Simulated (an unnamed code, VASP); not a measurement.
## One calculation of SnS, two programs

```
Sn S
1.0
     0.00000    3.11927    3.24013
     3.11927    0.00000    3.24013
     3.11927    3.11927    0.00000
Sn S
1 1
Direct
  0.00000 0.00000 0.00000
  0.25000 0.25000 0.25000
```

Change from the starting cell: biaxial_xy strain -3.7%.

Alike in both runs: task single point; functional PBE; k mesh 8 × 8 × 8; occupations fermi-dirac, width 0.02 eV; no spin polarisation.

```csv
,VASP,unnamed code
version,VASP 6.6.1,unnamed code
potentials or method,"VASP PAW PBE potentials, release 64 (Sn_d, S)","plane waves, PAW"
plane-wave cutoff (eV),520,420
valence electrons in the cell,20,20
```

```csv
,VASP,unnamed code,unnamed code less VASP
pressure (GPa),3.9,3.9,+0.05
largest component of the traceless stress (GPa),0.26,0.26,0.000
```

Cost of the runs:

- unnamed code: 3.6 s of wall time on 4 threads of an Arm Neoverse N1, started by `dft run input.yaml --threads 4 --pin off --max-ram 3686MiB --backend cpu --events-out ev --progress --plain --runs-dir out`.

Each time is that of a single run on a shared host, so it is rough. A run may also have computed things that aren't shown. The unnamed code was a development build. These times show the scale of the cost.
